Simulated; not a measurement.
**AlIn3As4: the band gap up the ladder of functionals**

One table from this session's results is given with a row withheld; the runs are named, their logs left out.

Code: an electronic-structure code. PAW datasets, plane waves. Values at 0 K without nuclear motion; spin polarisation is off, and the phase may be a hypothetical one.

### Starting point

The cell was relaxed beforehand with r2SCAN.

The symmetry is I-42m (No. 121, tetragonal); a = 5.997 Å, c = 11.978 Å in the conventional setting, 26.92 Å³ an atom. Al has 4 As at 2.47 Å; As has 1 Al at 2.47 Å and 3 In at 2.63–2.65 Å; In has 4 As at 2.63 Å; In has 4 As at 2.65 Å.

Coordinates:

```
CELL_PARAMETERS angstrom
-2.99843 2.99843 5.98889
2.99843 -2.99843 5.98889
2.99843 2.99843 -5.98889
ATOMIC_POSITIONS crystal
Al 0.00000 0.00000 0.00000
As 0.35672 0.35672 0.47402
In 0.75000 0.25000 0.50000
As 0.11731 0.64328 0.00000
In 0.50000 0.50000 0.00000
As 0.88269 0.88269 0.52598
In 0.25000 0.75000 0.50000
As 0.64328 0.11731 0.00000
```

Set-up of the first run:

Contents of input.yaml:

```yaml
crystal:
  lattice:
    - [-2.9984292926, 2.9984292926, 5.9888912507]
    - [2.9984292926, -2.9984292926, 5.9888912507]
    - [2.9984292926, 2.9984292926, -5.9888912507]
  atoms:
    - { symbol: Al, position: [0.0, 0.0, 0.0] }
    - { symbol: As, position: [0.3567165416, 0.3567165416, 0.4740234623] }
    - { symbol: In, position: [0.75, 0.25, 0.5] }
    - { symbol: As, position: [0.1173069207, 0.6432834584, 0.0] }
    - { symbol: In, position: [0.5, 0.5, 0.0] }
    - { symbol: As, position: [0.8826930793, 0.8826930793, 0.5259765377] }
    - { symbol: In, position: [0.25, 0.75, 0.5] }
    - { symbol: As, position: [0.6432834584, 0.1173069207, 0.0] }
kpoints:
  mp_grid: { grid: [6, 6, 6] }
  band_path:
    path:
      - [[0.0, 0.0, 0.0], [-2.88556970415e-18, 2.88556970415e-18, 0.5], [0.25, 0.25, 0.25], [3.280999350483e-17, 0.5, -3.280999350483e-17], [0.0, 0.0, 0.0], [0.5, 0.5, -0.5], [0.3126664046382, 0.6873335953618, -0.3126664046382]]
      - [[-0.3126664046382, 0.3126664046382, 0.3126664046382], [0.0, 0.0, 0.0]]
      - [[-2.88556970415e-18, 2.88556970415e-18, 0.5], [-0.1253328092763, 0.1253328092763, 0.5]]
      - [[0.5, 0.5, -0.1253328092763], [0.5, 0.5, -0.5]]
    npoints: 10
hamiltonian:
  xc: pbe
scf:
  occupations: { method: fermi_dirac, width: 0.02 }
  n_extra_bands: 6
output:
  forces: true
  stress: true
  eigenvalues: true
```

Launch:

```console
$ dft run input.yaml --threads 4 --pin off --max-ram 6451MiB --backend cpu --events-out ev --progress --plain --runs-dir out
```

Steps of the session up to this table: PBE bands along the symmetry lines; r2SCAN; HSE06 at the same geometry; Single point with PBE+SOC; PBE0.

One of the session's tables, all rows but one given; the rest of the session is left out.

| level | gap (eV) |
| --- | --- |
| PBE | 0.20 |
| r2SCAN | 0.67 |
| HSE06 | 0.94 |
| PBE+SOC | ? |
| PBE0 | 1.50 |

Estimate the missing values for PBE+SOC.

As computed: gap (eV): 0.09. In the column «gap (eV)» it is the lowest.

Meshes: PBE 6×6×6, r2SCAN 6×6×6, HSE06 4×4×4, PBE+SOC 6×6×6, PBE0 4×4×4

What this shows: PBE+SOC gives the least gap, 0.09 eV, and PBE0 the largest, 1.50 eV. PBE reaches 21 % of the HSE06 value, and r2SCAN 71 %. PBE0 lies 0.55 eV above HSE06, which differs from it by screening the long-range exchange.

Limits of these values: Warnings in the runs' records: stress exchange threshold loose, stress scf threshold loose.

Run times: 5 timed runs behind this (inputs of 8 atoms) took 7.9 s to 2.4 min of wall time each (median 35 s), on 4 threads of AMD EPYC 9R45 (Zen 5). Among them: PBE band structure, 7.9 s; r2SCAN single point, 8.8 s; PBE0 single point, 2.3 min; HSE06 single point, 2.4 min. The times give a sense of scale, and aren't a controlled comparison. The hosts were shared, so the times are rough. The program was a development build.
